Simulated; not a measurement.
# Computed properties of LaSc5O9 (B-type sites, Cm)

All numbers come from a PAW code. The cell comes from a prototype generator: it can be a known phase or a hypothetical one. No magnetic order is allowed.

LaSc5O9 on the sites of the B-type structure (relaxed group Cm), relaxed with r2SCAN. Space group Cm (No. 8), monoclinic; a = 13.734 Å, b = 3.265 Å, c = 8.156 Å, β = 98.1° in the conventional setting, 12.07 Å³ an atom. Sc is surrounded by 7 O at 2.01–2.71 Å; Sc is surrounded by 6 O at 2.06–2.24 Å; Sc is surrounded by 6 O at 2.02–2.26 Å; Sc is surrounded by 7 O at 2.08–2.66 Å; Sc is surrounded by 6 O at 2.04–2.44 Å; La is surrounded by 7 O at 2.32–2.59 Å; O is surrounded by 4 Sc at 2.28–2.32 Å and 1 La at 2.45 Å; O is surrounded by 3 Sc at 2.04–2.13 Å and 1 La at 2.36 Å (further sites aren't listed).

Gaps on the r2SCAN cell, each the least over its mesh and the special points:
```
  level  k mesh  gap (eV)      kind                      edges  least direct gap (eV)
PBE+SOC   8×8×4      3.27  indirect  (0.276, -1/3, 0.469) → Y₂                   3.50
 r2SCAN   8×8×4      3.73  indirect  (0.276, -1/3, 0.469) → Y₂                   3.94
  HSE06   4×4×2      4.79  indirect  (0.276, -1/3, 0.469) → Y₂                   5.01
   PBE0   4×4×2      5.55  indirect  (0.276, -1/3, 0.469) → Y₂                   5.77
```
Wave cutoffs: 420 eV, 500 eV (r2SCAN).
Points off the special ones are mesh points or PBE's searched band edges, reused at the other levels. PBE's own run along the path (3.29 eV) came before the search for the edges and missed one, so it isn't listed.

With HSE06 the valence top lies at k = (0.276, -1/3, 0.469) and the conduction bottom at Y₂, 4.79 eV higher; the smallest vertical gap, at Y₂, is 5.01 eV.

Among these functionals the gap stays indirect.

Only the levels marked +SOC include spin-orbit coupling.

Coordinates of k points refer to the reciprocal vectors of the primitive cell of the runs.

The meshes of the hybrids are coarse, so their gaps aren't converged to the digits shown.

Timing: 7 timed runs behind this (inputs of 15 atoms) needed 20 s to 2.3 min of wall time each (median 76 s), on one NVIDIA H100 GPU, with 2 threads of AMD EPYC 7R13 (Zen 3). Among them: r2SCAN single point, 20 s; PBE band structure, 21 s; r2SCAN relaxation, 76 s; HSE06 single point, 1.8 min; PBE0 single point, 2.1 min; PBE relaxation, 2.3 min. This isn't a like-for-like benchmark. The hosts were shared, and the program was a development build.
